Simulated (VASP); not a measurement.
Here is a VASP 6.6.1 calculation.

INCAR

```
  PREC = Accurate
  ENCUT = 520
  EDIFF = 1E-6
  ISMEAR = -1
  SIGMA = 0.02
  LREAL = F
  LASPH = T
  NELM = 60
  ALGO = Normal
  ISIF = 2
  LWAVE = F
  LCHARG = T
  LDIPOL = T
  IDIPOL = 3
  DIPOL = 0.5 0.5 0.287
  GGA = PE
  LELF = T
  LVHAR = T
  LVACPOTAV = T
  NBANDS = 18
```

KPOINTS

```
regular mesh
0
Gamma
  6 6 1
```

File POSCAR:

```
HfTe2
1.0
    4.0291920155      0.0000000000      0.0000000000
   -2.0145960078      3.4893826421      0.0000000000
    0.0000000000      0.0000000000     31.3519144792
Hf Te
1 2
Direct
    0.0000000000      0.0000000000      0.2870638093
    0.3333333333      0.6666666667      0.3420470742
    0.6666666667      0.3333333333      0.2320805445
```

Potentials or basis: VASP PAW PBE potentials, release 64 (Hf_pv, Te).

Command:

```bash
$ cat potpaw_PBE.64/Hf_pv/POTCAR potpaw_PBE.64/Te/POTCAR > POTCAR
$ mpirun -np 1 vasp_std > vasp.out
```

Problem. Estimate the band gap on the k mesh.

Solution. None (metal or under the smearing width).

Problem. Predict the work function of the lower face.

Solution. 4.72 eV.

Problem. Predict the largest force.

Solution. 0.224 eV/Å.

Problem. What does it give for the work function of the upper face?

Solution. 4.72 eV.

Forces on the atoms (eV/Å):
```
Hf   0.000  0.000  0.000
Te   0.000  0.000  0.224
Te   0.000  0.000 -0.224
```

The run has no spin-orbit coupling, so splittings on Hf, Te are missing.

The PBE single point behind this (3 atoms in its input) took 4.1 min on one MPI rank of Intel Xeon Platinum 8375C (Ice Lake). The host was shared with other jobs, which can slow a run.
